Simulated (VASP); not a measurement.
Here is a VASP 6.6.1 calculation.

INCAR

```
SYSTEM = CuO
PREC     = Accurate       ! precision mode
ENCUT    = 580            ! plane-wave cutoff, eV
EDIFF    = 1E-6           ! SCF threshold, eV
ISMEAR   = -1             ! smearing method
SIGMA    = 0.05           ! smearing width, eV
LREAL    = .False.        ! projectors in reciprocal space
LASPH    = .True.         ! aspherical terms in the spheres
NELM     = 80             ! most SCF steps
ALGO     = Normal         ! electronic algorithm
ISIF     = 3              ! what is computed and relaxed
LWAVE    = .False.        ! write WAVECAR
LCHARG   = .False.        ! write CHGCAR
GGA      = PE             ! functional
IBRION   = 2              ! ionic algorithm
NSW      = 40             ! ionic steps
EDIFFG   = -0.02          ! ionic threshold
```

Contents of KPOINTS:

```
regular mesh
0
Gamma
  11 11 10
  0 0 0
```

File POSCAR:

```
CuO
1.0
    2.8363251100      0.0000000000      0.0000000000
   -1.4181625500      2.4563296000      0.0000000000
    0.0000000000      0.0000000000      2.7681127800
Cu O
1 1
Direct
    0.0000000000      0.0000000000      0.0000000000
    0.6666666667      0.3333333333      0.5000000000
```

Potentials or basis: VASP PAW PBE potentials, release 54 (Cu, O).

The run is started by

```console
$ cat potpaw_PBE.54/Cu/POTCAR potpaw_PBE.54/O/POTCAR > POTCAR
$ mpirun -np 1 vasp_std > vasp.out
```

(1) Estimate the relaxed volume.

(2) What does it give for the relaxed cell?

(3) Estimate the space group after relaxing (to 0.05 Å).

Results:

(1) 9.70 Å³/atom.

(2) a = 2.887 Å, b = 2.887 Å, c = 2.688 Å, α = 90.00°, β = 90.00°, γ = 120.00°.

(3) P-6m2 (No. 187).

Caveat: an odd number of electrons without spin polarisation forces a metal; a magnetic or distorted state may lie lower; the run has no spin polarisation.

Cost: the PBE cell relaxation behind this (2 atoms in its input) took 27 s on one MPI rank of Intel Xeon 6975P-C (Granite Rapids). The host was shared, so the time is rough.
